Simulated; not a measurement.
**Competing defect configurations in β-Si3N4, charge +3**

Calculated with an electronic-structure code (density functional theory, PAW, plane waves); no spin–orbit coupling unless a column names it. Supercell Si18N23, charge +3, a = 7.625 Å, b = 7.625 Å, c = 8.731 Å, α = 90.00°, β = 90.00°, γ = 120.00°, the single k point (¼, ¼, ¼) without its symmetry partners. All starts hold the same atoms, so total energies compare directly. Each was relaxed with PBEsol in a fixed cell; other functionals are single points on PBEsol atoms.

Starts (places in fractions of the cell):
- start 1: a N vacancy at (0.700, 0.670, 0.417)
- start 2: a N vacancy at (0.333, 0.667, 0.417)

**Question.** Which start is likely to end lowest, and by about how much?

**Answer.** PBEsol: start 2, by 0.91 eV over the next; HSE06: start 2, by 1.10 eV over the next.

```tsv
start	PBEsol energy above the lowest (eV)	HSE06 energy above the lowest (eV)	moment (μB; PBEsol, HSE06)	nearest atoms at the end (Å)
start 1	0.91	1.10	0 (no spin)	Si 2.10, Si 2.11, Si 2.60, N 2.76
start 2	0.00	0.00	0 (no spin)	Si 2.30, Si 2.30, Si 2.32, N 2.78
```

The functionals agree on the lowest. By HSE06 the Boltzmann weight of the second against the lowest is about 3e-06 at 1000 K, before site counts and vibrations.

Nearest atoms count from the first placed atom, else from the first vacant site. Each end is a point of small forces, not tested as a minimum, and a lower structure may exist that no start reached.
